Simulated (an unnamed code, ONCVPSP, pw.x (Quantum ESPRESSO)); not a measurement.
# pw.x on bcc Th: one setting changed

Potential: optimised norm-conserving Vanderbilt (ONCV), ONCVPSP 4.0.1.1 (patched build), PBE; core [Xe] 4f14 5d10, reference 6s2 6p6 6d2 7s2; waves: 6s+7s: rc 2.90 bohr, ncon 4, nbas 9, qcut 3.5 1/bohr, 2 projectors; 6p: rc 2.70 bohr, ncon 4, nbas 8, qcut 5.3 1/bohr, 2 projectors, debl 0.7 Ha; 6d: rc 2.95 bohr, ncon 4, nbas 7, qcut 3.5 1/bohr, 2 projectors, debl 1.5 Ha; f scattering state at 0.15 Ha: rc 2.80 bohr, ncon 3, nbas 8, qcut 6.5 1/bohr, 2 projectors, debl 0.5 Ha; local part: polynomial inside 1.85 bohr (lpopt 5, dvloc0 2 Ha); core correction: polynomial model core, fcfact 0.55. In the p channel the program set the typed energies aside and used -0.857, 0.250 Ha. In the f channel the program set the typed energies aside and used -0.140, 0.360 Ha.

The reference run (k-mesh 12³, cutoffs 50/200 Ry, Fermi–Dirac 0.01 Ry, mixing_beta 0.4, conv_thr 1e-9, no spin) gives -0.63 GPa at 32.879 Å³/atom, where all-electron LAPW gives -0.33 GPa. This run, with its own iteration cap, changes smearing to mp.

```
&control
  calculation='scf', prefix='x', pseudo_dir='./', outdir='./tmp', tstress=.true., disk_io='none'
/
&system
  ibrav=0, nat=1, ntyp=1, ecutwfc=50, ecutrho=200, nbnd=14,
  occupations='smearing', smearing='mp', degauss=0.01
/
&electrons
  conv_thr=1e-09, mixing_beta=0.4, electron_maxstep=70
/
ATOMIC_SPECIES
Th 1.0 Th.UPF
CELL_PARAMETERS angstrom
  -2.01814734 2.01814734 2.01814734
  2.01814734 -2.01814734 2.01814734
  2.01814734 2.01814734 -2.01814734
ATOMIC_POSITIONS crystal
Th 0.0000 0.0000 0.0000
K_POINTS automatic
12 12 12 0 0 0
```

```bash
pw.x < Th.scf.in > Th.scf.out
```

**Question.** How does the run end?

**Answer.** It converges in 7 iterations; the free energy moves by +51.1 meV/atom and the pressure by -0.40 GPa. This scheme is built to cancel the term in the square of the width that Fermi–Dirac smearing leaves in the F of a metal.

```
Message from routine setup:
     using ibrav=0 with symmetry is DISCOURAGED, use correct ibrav instead
     lattice parameter (alat)  =       6.6056  a.u.
     unit-cell volume          =     221.8785 (a.u.)^3
     number of electrons       =        12.00
     number of Kohn-Sham states=           14
     kinetic-energy cutoff     =      50.0000  Ry
     charge density cutoff     =     200.0000  Ry
     scf convergence threshold =      1.0E-09
     Exchange-correlation= PBE
     number of k points=    72  Methfessel-Paxton smearing, width (Ry)=  0.0100
     iteration #  1     ecut=    50.00 Ry     beta= 0.40
     total energy              =     -99.33793052 Ry
     estimated scf accuracy    <       0.00200973 Ry
     iteration #  2     ecut=    50.00 Ry     beta= 0.40
     total energy              =     -99.33803214 Ry
     estimated scf accuracy    <       0.00041023 Ry
     iteration #  3     ecut=    50.00 Ry     beta= 0.40
     total energy              =     -99.33809057 Ry
     estimated scf accuracy    <       0.00005234 Ry
     iteration #  4     ecut=    50.00 Ry     beta= 0.40
     total energy              =     -99.33809389 Ry
     estimated scf accuracy    <       0.00000053 Ry
     iteration #  5     ecut=    50.00 Ry     beta= 0.40
     total energy              =     -99.33809414 Ry
     estimated scf accuracy    <       0.00000005 Ry
     iteration #  6     ecut=    50.00 Ry     beta= 0.40
     total energy              =     -99.33809415 Ry
     estimated scf accuracy    <          1.2E-09 Ry
     iteration #  7     ecut=    50.00 Ry     beta= 0.40
     the Fermi energy is    14.9561 ev
!    total energy              =     -99.33809415 Ry
     estimated scf accuracy    <          1.9E-10 Ry
     smearing contrib. (-TS)   =      -0.00009344 Ry
     The total energy is F=E-TS. E is the sum of the following terms:
     one-electron contribution =       1.16631267 Ry
     hartree contribution      =       6.43424027 Ry
     xc contribution           =     -38.23318479 Ry
     ewald contribution        =     -68.70536886 Ry
     convergence has been achieved in   7 iterations
          total   stress  (Ry/bohr**3)                   (kbar)     P=      -10.24
     Message from routine punch:
     Nothing written, as per user request (disk_io='none')
```

The run took about 33 s on one core of a shared host (Neoverse-N1, 64 threads, 124 GiB, load 59).

The version of Quantum ESPRESSO was 7.5.
